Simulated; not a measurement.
Method: DFT PBE, scalar-relativistic, plane waves, PAW. All cells share a 420 eV cutoff and Γ-centred k meshes spaced at most about 0.3 Å⁻¹ (about 0.25 or finer for metals, 2π included). No spin polarisation.

All energies are static (0 K, no zero-point motion).

**Question.** Order these relaxed structures of Sn2GeO2 by energy, lowest first, with the energy over the lowest of them.
A.

Space group P4mm (No. 99). a = 3.843 Å, b = 3.843 Å, c = 6.357 Å, α = 90.00°, β = 90.00°, γ = 90.00°
```json
{"atom": "Sn", "site": "1b", "symmetry": "4mm", "x": "0.5000", "y": "0.5000", "z": "0.8026"}
{"atom": "Sn", "site": "1a", "symmetry": "4mm", "x": "0.0000", "y": "0.0000", "z": "0.4212"}
{"atom": "Ge", "site": "1b", "symmetry": "4mm", "x": "0.5000", "y": "0.5000", "z": "0.2303"}
{"atom": "O", "site": "2c", "symmetry": "2mm.", "x": "0.5000", "y": "0.0000", "z": "0.6546"}
```

B.

Space group C2 (No. 5). a = 6.231 Å, b = 7.656 Å, c = 5.739 Å, α = 90.00°, β = 122.16°, γ = 90.00°
```json
{"atom": "Sn", "site": "2a", "symmetry": "2", "x": "0.5000", "y": "0.0657", "z": "0.0000"}
{"atom": "Sn", "site": "2a", "symmetry": "2", "x": "0.5000", "y": "0.5181", "z": "0.0000"}
{"atom": "Ge", "site": "2b", "symmetry": "2", "x": "0.5000", "y": "0.9281", "z": "0.5000"}
{"atom": "O", "site": "4c", "symmetry": "1", "x": "0.6989", "y": "0.2972", "z": "0.2751"}
```

C.

Space group P-3m1 (No. 164). a = 3.873 Å, b = 3.873 Å, c = 6.734 Å, α = 90.00°, β = 90.00°, γ = 120.00°
```csv
atom,site,symmetry,x,y,z
Sn,2d,3m.,0.3333,0.6667,0.2101
Ge,1b,-3m.,0.0000,0.0000,0.5000
O,2d,3m.,0.3333,0.6667,0.8914
```

D.

Space group Cmmm (No. 65). a = 4.934 Å, b = 11.104 Å, c = 3.225 Å, α = 90.00°, β = 90.00°, γ = 90.00°
```
atom  site  symmetry       x       y       z
  Sn    4j       m2m  0.0000  0.1439  0.5000
  Ge    2b       mmm  0.5000  0.0000  0.0000
   O    4j       m2m  0.0000  0.3375  0.5000
```

**Answer.** A (0 meV/atom), B (53 meV/atom), C (83 meV/atom), D (177 meV/atom). All come from invented guesses.

For metals, differences of a few meV/atom aren't resolved. Cells relaxed within their symmetry can be saddle points. Some structure types and database cells were kept out of the candidates from the start, so a known form may be missing.
